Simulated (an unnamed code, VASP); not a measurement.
CuO2: VASP beside the unnamed code

Contents of POSCAR:

```
CuO2
1.0
    0.0000000000      2.3844798727      2.3844798727
    2.3844798727      0.0000000000      2.3844798727
    2.3844798727      2.3844798727      0.0000000000
Cu O
1 2
Direct
    0.0000000000      0.0000000000      0.0000000000
    0.2500000000      0.2500000000      0.2500000000
    0.7500000000      0.7500000000      0.7500000000
```

File INCAR.step1:

```
PREC = Accurate
ENCUT = 520
ISMEAR = 0
SIGMA = 0.1
LREAL = False
LASPH = True
NELM = 80
NBANDS = 18
GGA = PE
ALGO = Normal
EDIFF = 1E-4
LWAVE = True
LCHARG = False
```

File INCAR.step2:

```
PREC = Accurate
ENCUT = 520
EDIFF = 1E-7
ISMEAR = 0
SIGMA = 0.1
LREAL = False
LASPH = True
NELM = 80
ALGO = Normal
ISIF = 2
LWAVE = False
LCHARG = False
METAGGA = R2SCAN
LMIXTAU = True
NBANDS = 18
ISTART = 1
```

KPOINTS

```
Automatic mesh
0
Gamma
  16 16 16
```

Input for the unnamed code:

```yaml
crystal:
  lattice:
    - [0.0, 2.3844798727, 2.3844798727]
    - [2.3844798727, 0.0, 2.3844798727]
    - [2.3844798727, 2.3844798727, 0.0]
  atoms:
    - { symbol: Cu, position: [0.0, 0.0, 0.0] }
    - { symbol: O, position: [0.25, 0.25, 0.25] }
    - { symbol: O, position: [0.75, 0.75, 0.75] }
basis:
  ecutwfc: 500
kpoints:
  mp_grid: { grid: [16, 16, 16] }
hamiltonian:
  xc: r2scan
scf:
  occupations: { method: gaussian, width: 0.1 }
  lower_state_search: "off"
output:
  forces: true
  stress: true
  eigenvalues: true
  write_density: true
  write_potential: true
  elf: true
  volumetric_format: npy
```

Alike in both runs: task single point; functional r2SCAN; k mesh 16 × 16 × 16; occupations gaussian, width 0.1 eV; no spin polarisation.

```csv
,VASP,unnamed code
version,VASP 6.6.1,unnamed code
potentials or method,"VASP PAW PBE potentials, release 64 (Cu, O)","scalar-relativistic, plane waves, PAW"
plane-wave cutoff (eV),520,500
valence electrons in the cell,23,31
```

The unnamed code gave:

```
gap on the k mesh at the Fermi level (eV) : none
pressure (GPa)                            : -0.1
```

What did VASP give for the same quantities?

gap on the k mesh at the Fermi level (eV): none; pressure (GPa): 0.9.

A gap of «none» marks a metal or a gap that the smearing closes. With one functional, cell and mesh, what is left measures potentials, basis and numerics. The two sets of potentials don't hold the same shells in valence.

Caveats: the PAW data sets were made with another functional, which shifts forces and pressure a little (VASP); an odd number of electrons without spin polarisation forces a metal; a magnetic or distorted state may lie lower; the run has no spin polarisation; semilocal functionals often make such compounds metallic where correlation or magnetic order opens a gap, which also shifts bond lengths.

How long it took:

|  | VASP | unnamed code |
| --- | --- | --- |
| wall time | not given | 8.4 s |
| run on | 1 core | 1 thread |
| processor | Intel Xeon 6975P-C (Granite Rapids) | Intel Xeon Platinum 8488C (Sapphire Rapids) |
| launch command | `mpirun -np 1 vasp_std > vasp.out` | `dft run input.yaml --threads 1 --pin off --max-ram 2560MiB --backend cpu --events-out ev --progress --plain --runs-dir out` |

Each run was timed once on a shared host, so it is rough. A run may also have computed things that aren't shown. The unnamed code was a development build. These times show the scale of the cost.
